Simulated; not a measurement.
# Thickness series of a NiSi2/ZnS/NiSi2 junction, part 2 of 5

How fast does the current through NiSi2/ZnS/NiSi2 fall with each added layer? Both electrodes are NiSi2 fluorite(111); the barrier is ZnS wurtzite(0001) (whole bilayers). In the first transport cell, after relaxation, the nearest pair of electrode and barrier is Si–S at 2.32 Å, along the normal, at the lower face and Si–Zn at 2.48 Å, along the normal, at the upper one. All share a net of side 3.84 Å, which strains the lower electrode by +0.0 % and the barrier by -0.3 %, against typed lattice constants near PBE's. The first steps treat the bulk electrodes alone.

PBE DFT, plane waves, PAW files (the session's first sound run).

So far: The structure; Layer spacing of the electrode.

## Step 3: Relaxation

System of this step: NiSi2/ZnS/NiSi2. The cell holds 12 atoms: 6 Si, 2 Ni, 2 S and 2 Zn. Its edges and angles: a = 3.840 Å, b = 3.840 Å, c = 30.798 Å, α = 90.0°, β = 90.0°, γ = 120.0°. Vacuum lies along c.

Tunnelling depends exponentially on distance, so the interfaces are relaxed first. A short slab in vacuum serves: only the barrier and the layers next to it are taken over, and later cells can add or drop layers in the barrier's middle. The dipole correction removes the field that unlike faces would set up across the vacuum.

Input file input.yaml:

```yaml
crystal:
  lattice:
    - [3.84, 0.0, 0.0]
    - [-1.92, 3.3255375505, 0.0]
    - [0.0, 0.0, 30.7978325598]
  atoms:
    - { symbol: Si, position: [0.33333333, 0.66666667, 0.2597585393] }
    - { symbol: Si, position: [0.0, 0.0, 0.3106513663] }
    - { symbol: Ni, position: [0.33333333, 0.66666667, 0.3360977797] }
    - { symbol: Si, position: [0.66666667, 0.33333333, 0.3615441932] }
    - { symbol: S, position: [0.66666667, 0.33333333, 0.4333024897] }
    - { symbol: Zn, position: [0.0, 0.0, 0.4585491087] }
    - { symbol: S, position: [0.0, 0.0, 0.5359310223] }
    - { symbol: Zn, position: [0.66666667, 0.33333333, 0.5611776413] }
    - { symbol: Si, position: [0.66666667, 0.33333333, 0.6384558068] }
    - { symbol: Ni, position: [0.0, 0.0, 0.6639022203] }
    - { symbol: Si, position: [0.33333333, 0.66666667, 0.6893486337] }
    - { symbol: Si, position: [0.0, 0.0, 0.7402414607] }
kpoints:
  mp_grid: { grid: [8, 8, 1] }
scf:
  occupations: { method: fermi_dirac, width: 0.1 }
  max_iter: 150
hamiltonian:
  xc: pbe
efield:
  axis: 3
  dipole_correction: true
relax:
  f_tol: 0.04
  max_steps: 60
output:
  forces: true
```

Started as:

```sh
$ dft run input.yaml --threads 8 --pin off --max-ram 24576MiB --backend cpu --events-out ev --progress --plain --runs-dir out
```

Numbers of over 12 decimals in the logs are rounded to 6 here.

The log of the run:

```text
[...]
Crystal: 12 atoms, lattice volume = 393.290 Å³
Basis set: ecut = 420 eV, 7675 PW (Γ), exchange–correlation on 54×54×432 points (8 copies of the dense FFT grid, shifted against one another)
Bands: 60, of which v1, the nominal top of the filled ones, is band 48 counted from 1 (47 counted from 0)
Symmetry: 6 space group operations
[...]
k-points: 10 of 64 (time reversal used)
[...]
SCF iter   1: F=—  HF=-23937.668923 eV  |F-HF|=—  |Δ(HF+E_count)|=         —  Δρ=5.37e-3  dr2=3.48e0  ethr=1.77e-3  p=0.044 e·Å  D=2.04e-2 V/Å  ΔV_dip=-0.63 eV  dr2_dipole=2.71e0  V_vac-E_F(+/−)=4.57/5.20 eV  ⟨swp⟩=9.9  Hψ=3149  notcnv=0  defer=4
efield: sawtooth ramp at fractional position 0.9500 (placed from the atoms, in the widest stretch of the axis that holds none; the zero of the levels goes with the place), width 0.1000; the density the first Hamiltonian is built on has a dipole p = 0.044 e·Å; the dipole correction subtracts the counter field D = 2.04e-2 V/Å, which shifts the + side's vacuum level by -0.63 eV against the − side's; the planar-averaged density in the ramp window peaks in size at 3.5e-5 e/Å³
[...]
SCF iter   2: F=—  HF=-23937.612110 eV  |F-HF|=—  |Δ(HF+E_count)|=   5.68e-2  Δρ=4.38e-3  dr2=1.03e-1  ethr=1.77e-3  p=0.033 e·Å  D=1.53e-2 V/Å  ΔV_dip=-0.47 eV  dr2_dipole=1.21e-2  V_vac-E_F(+/−)=4.88/5.35 eV  ⟨swp⟩=2.5  Hψ=791  notcnv=0  defer=13
[...]
SCF iter   7: F=-23937.605922 eV  HF=-23937.605929 eV  |F-HF|=6.69e-6  |Δ(HF+E_count)|=   1.83e-5  Δρ=5.55e-5  dr2=1.24e-5  ethr=4.17e-8  p=0.025 e·Å  D=1.17e-2 V/Å  ΔV_dip=-0.36 eV  dr2_dipole=2.02e-7  V_vac-E_F(+/−)=4.96/5.32 eV  ⟨swp⟩=5.0  Hψ=2386  notcnv=0
SCF 1 converged in 7 iterations: F = -23937.605922 eV  dr2 = 1.24e-5
[...]
relax step   1: F+E_penalty+E_count = -23937.60592240 eV  Δ(F+E_penalty+E_count) = +0.000e0 eV  max|allowed force component| = 6.865e-1 eV/Å  Δτ_max = 0.0000 Å  (7 SCF iters, dr2 threshold 4.00e-5 eV, accepted)
[...]
SCF iter   1: F=—  HF=-23937.762326 eV  |F-HF|=—  |Δ(HF+E_count)|=         —  Δρ=7.27e-3  dr2=4.76e-1  ethr=4.93e-4  p=0.025 e·Å  D=1.17e-2 V/Å  ΔV_dip=-0.36 eV  dr2_dipole=1.85e-2  V_vac-E_F(+/−)=4.95/5.31 eV  ⟨swp⟩=1.5  Hψ=2542  notcnv=0  defer=12
efield: sawtooth ramp at fractional position 0.9500 (handed on by an earlier solve), width 0.1000; the density the first Hamiltonian is built on has a dipole p = 0.025 e·Å; the dipole correction subtracts the counter field D = 1.17e-2 V/Å, which shifts the + side's vacuum level by -0.36 eV against the − side's; the planar-averaged density in the ramp window peaks in size at 2.8e-6 e/Å³
[...]
SCF iter   2: F=—  HF=-23937.744340 eV  |F-HF|=—  |Δ(HF+E_count)|=   1.80e-2  Δρ=4.70e-3  dr2=1.04e-1  ethr=4.93e-4  p=0.025 e·Å  D=1.16e-2 V/Å  ΔV_dip=-0.36 eV  dr2_dipole=2.34e-3  V_vac-E_F(+/−)=4.89/5.25 eV  ⟨swp⟩=2.7  Hψ=1014  notcnv=0  defer=12
[...]
SCF iter   9: F=-23937.721636 eV  HF=-23937.721640 eV  |F-HF|=3.66e-6  |Δ(HF+E_count)|=   5.68e-6  Δρ=4.33e-5  dr2=5.59e-6  ethr=3.07e-8  p=0.024 e·Å  D=1.12e-2 V/Å  ΔV_dip=-0.34 eV  dr2_dipole=5.77e-8  V_vac-E_F(+/−)=4.98/5.33 eV  ⟨swp⟩=4.1  Hψ=1977  notcnv=0
SCF 2 converged in 9 iterations: F = -23937.721636 eV  dr2 = 5.59e-6
relax step   2: F+E_penalty+E_count = -23937.72163622 eV  Δ(F+E_penalty+E_count) = -1.157e-1 eV  max|allowed force component| = 2.820e-1 eV/Å  Δτ_max = 0.1288 Å  (9 SCF iters, dr2 threshold 2.95e-5 eV, accepted)
SCF iter   1: F=—  HF=-23937.781525 eV  |F-HF|=—  |Δ(HF+E_count)|=         —  Δρ=3.99e-3  dr2=3.54e-1  ethr=1.75e-3  p=0.024 e·Å  D=1.12e-2 V/Å  ΔV_dip=-0.34 eV  dr2_dipole=1.02e-1  V_vac-E_F(+/−)=4.98/5.32 eV  ⟨swp⟩=4.0  Hψ=1574  notcnv=0  defer=9
[...]
SCF iter   9: F=-23937.759994 eV  HF=-23937.759994 eV  |F-HF|=3.85e-8  |Δ(HF+E_count)|=   2.61e-6  Δρ=1.44e-5  dr2=9.71e-7  ethr=5.18e-9  p=0.026 e·Å  D=1.20e-2 V/Å  ΔV_dip=-0.37 eV  dr2_dipole=1.92e-8  V_vac-E_F(+/−)=4.98/5.35 eV  ⟨swp⟩=4.7  Hψ=2141  notcnv=0
SCF 3 converged in 9 iterations: F = -23937.759994 eV  dr2 = 9.71e-7
relax step   3: F+E_penalty+E_count = -23937.75999430 eV  Δ(F+E_penalty+E_count) = -3.836e-2 eV  max|allowed force component| = 1.362e-1 eV/Å  Δτ_max = 0.1055 Å  (9 SCF iters, dr2 threshold 4.97e-6 eV, accepted)
[...]
relax step   4: F+E_penalty+E_count = -23937.76715916 eV  Δ(F+E_penalty+E_count) = -7.165e-3 eV  max|allowed force component| = 8.100e-2 eV/Å  Δτ_max = 0.0709 Å  (8 SCF iters, dr2 threshold 3.13e-6 eV, accepted)
[...]
relax step   5: F+E_penalty+E_count = -23937.76608928 eV  Δ(F+E_penalty+E_count) = +1.070e-3 eV  max|allowed force component| = 1.309e-1 eV/Å  Δτ_max = 0.0271 Å  (9 SCF iters, rejected (line search))
[...]
relax step   6: F+E_penalty+E_count = -23937.76698105 eV  Δ(F+E_penalty+E_count) = +1.781e-4 eV  max|allowed force component| = 9.718e-2 eV/Å  Δτ_max = 0.0136 Å  (10 SCF iters, rejected (line search))
[...]
relax step   7: F+E_penalty+E_count = -23937.76716083 eV  Δ(F+E_penalty+E_count) = -1.672e-6 eV  max|allowed force component| = 8.097e-2 eV/Å  Δτ_max = 0.0000 Å  (10 SCF iters, accepted)
[...]
relax step   8: F+E_penalty+E_count = -23937.76816925 eV  Δ(F+E_penalty+E_count) = -1.008e-3 eV  max|allowed force component| = 2.314e-2 eV/Å  Δτ_max = 0.0076 Å  (6 SCF iters, dr2 threshold 2.32e-6 eV, accepted)
[...]
SCF iter   5: F=-23937.768170 eV  HF=-23937.768170 eV  |F-HF|=1.03e-8  |Δ(HF+E_count)|=   2.83e-8  Δρ=9.48e-7  dr2=9.93e-9  ethr=1.04e-10  p=0.029 e·Å  D=1.34e-2 V/Å  ΔV_dip=-0.41 eV  dr2_dipole=5.42e-9  V_vac-E_F(+/−)=4.94/5.35 eV  ⟨swp⟩=3.0  Hψ=2599  notcnv=0
SCF 9 converged in 5 iterations: F = -23937.768170 eV  dr2 = 9.93e-9
relax step   9: F+E_penalty+E_count = -23937.76817012 eV  Δ(F+E_penalty+E_count) = -8.765e-7 eV  max|allowed force component| = 2.325e-2 eV/Å  Δτ_max = 0.0000 Å  (5 SCF iters, accepted)
SCF converged after 5 iterations
Free energy (F): -23937.768170 eV
[...]
Internal energy: -23937.599066 eV  (E = F + TS)
E sigma→0 (E₀):  -23937.683618 eV
Entropy (-TS):   -0.169104 eV (-14.092 meV/atom)
Fermi energy:    2.093501 eV
Dipole field:    D = 0.013366 V/Å  (p = 0.029050 e·Å, saw-weighted, corrected)
Work function:   Φ+ = 4.9400 eV   Φ− = 5.3517 eV
Levels:          The Fermi level and band energies are counted from a zero that moves with the ramp; work functions are not
[...]
--- Forces (eV/Å), atoms counted from 1 ---
  atom   1  Si     0.00000000     0.00000000    -0.01244796
  atom   2  Si     0.00000000     0.00000000     0.00152728
  atom   3  Ni     0.00000000    -0.00000000     0.02325143
  atom   4  Si     0.00000000    -0.00000000    -0.01190372
  atom   5  S      0.00000000    -0.00000000     0.00467977
  atom   6  Zn     0.00000000     0.00000000    -0.00723475
  atom   7  S      0.00000000     0.00000000    -0.00165780
  atom   8  Zn     0.00000000    -0.00000000    -0.00438723
  atom   9  Si     0.00000000     0.00000000     0.00494512
  atom  10  Ni     0.00000000     0.00000000     0.00097611
  atom  11  Si     0.00000000     0.00000000     0.00315438
  atom  12  Si     0.00000000    -0.00000000    -0.00089838
  max |Σ_I F_I| component: 4.27e-6 eV/Å
--- Relaxed structure (9 steps of the walk, 7 accepted, 0 SCFs on fresh bases) ---
  F+E_penalty+E_count = -23937.76817012 eV   max|allowed force component| = 2.325e-2 eV/Å
  atoms:
    - { symbol: Si, position: [0.333333, 0.666667, 0.255166] }
    - { symbol: Si, position: [-3.974700486830157e-17, 9.2518585557759e-18, 0.300738] }
    - { symbol: Ni, position: [0.333333, 0.666667, 0.330620] }
    - { symbol: Si, position: [0.666667, 0.333333, 0.358139] }
    - { symbol: S, position: [0.666667, 0.333333, 0.433363] }
    - { symbol: Zn, position: [-2.775888659688029e-17, 9.2518585557759e-18, 0.460296] }
    - { symbol: S, position: [-2.9481078671577393e-17, 9.251858555775898e-18, 0.536002] }
    - { symbol: Zn, position: [0.666667, 0.333333, 0.563597] }
    - { symbol: Si, position: [0.666667, 0.333333, 0.644019] }
    - { symbol: Ni, position: [-2.5174294145097294e-17, 9.251858555775934e-18, 0.668162] }
    - { symbol: Si, position: [0.333333, 0.666667, 0.696508] }
    - { symbol: Si, position: [-2.7385865893467607e-17, 9.251858555775879e-18, 0.742351] }
```

Wall time 27 s (8 threads of Arm Neoverse V1, shared host); peak memory 1.3 GiB; 3.3 min of CPU time.

The steps of the relaxation:

| step | energy less that of the first step (eV) | largest force component (eV/Å) |
| --- | --- | --- |
| 1 | 0.0000 | 0.6865 |
| 2 | -0.1157 | 0.2820 |
| 3 | -0.1541 | 0.1362 |
| 4 | -0.1612 | 0.0810 |
| 5 | -0.1602 | 0.1309 |
| 6 | -0.1611 | 0.0972 |
| 7 | -0.1612 | 0.0810 |
| 8 | -0.1622 | 0.0231 |
| 9 | -0.1622 | 0.0233 |

Relaxation steps 5, 6 were tried and not accepted.

The run keeps the 6 symmetry operations that it works with, so distortions that break them were not tested.

The atoms that moved most (Å):

| atom | dx | dy | dz | length |
| --- | --- | --- | --- | --- |
| Si2 | 0.000 | 0.000 | -0.305 | 0.305 |
| Si11 | 0.000 | 0.000 | 0.220 | 0.220 |
| Si9 | 0.000 | 0.000 | 0.171 | 0.171 |
| Ni3 | 0.000 | 0.000 | -0.169 | 0.169 |
| Si1 | 0.000 | 0.000 | -0.141 | 0.141 |
| Ni10 | 0.000 | 0.000 | 0.131 | 0.131 |
| Si4 | 0.000 | 0.000 | -0.105 | 0.105 |
| Zn8 | 0.000 | 0.000 | 0.075 | 0.075 |

This step gave:

```yaml
free_energy: -23937.7682 eV
fermi_energy: 2.094 eV
work_function_upper_face: 4.940 eV
work_function_lower_face: 5.352 eV
dipole_moment: 0.02905 e·Å
dipole_field: 0.01337 V/Å
```

The largest force component on a free atom ends at 0.023 eV/Å. The work functions of the outer faces are 5.35 and 4.94 eV.

(Continued in part 3 of 5.)

[Logs are printed without paths, hosts, clocks, repeated set-up lines and the standing remarks that a program may print on its own settings, such as how far it seeks lower states.]

[Hosts, paths, dates, database ids (printed as entryN), source tags and the programs' standing remarks are cut or masked in the printed files.]
